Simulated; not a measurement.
Equation of state of hafnium, omega (AlB2-type)

The calculation used an electronic-structure code, DFT, PBE, plane waves (420 eV) with PAW, scalar-relativistic.

The cell is scaled uniformly from the relaxed one, with fractional coordinates and shape fixed. Energies are extrapolated to zero smearing, pressures are those at the given smearing. Magnetic state: spin not included.

```csv
V (Å³/atom),E − E₀ (meV/atom),P (GPa)
19.656,128.3,17.13
20.549,52.9,10.33
21.443,12.1,4.69
22.336,0.0,0.01
23.229,11.8,-3.88
24.123,43.6,-7.12
25.016,91.9,-9.82
```

Fit a third-order Birch-Murnaghan equation.

V₀ = 22.31 Å³/atom, B₀ = 107 GPa, B₀′ = 3.6.

Time and hardware: 7 timed runs behind this (PBE equation of state; inputs of 3 atoms) needed 25 to 30 s of wall time each (median 27 s), on one thread (processor not recorded). The program was a development build.
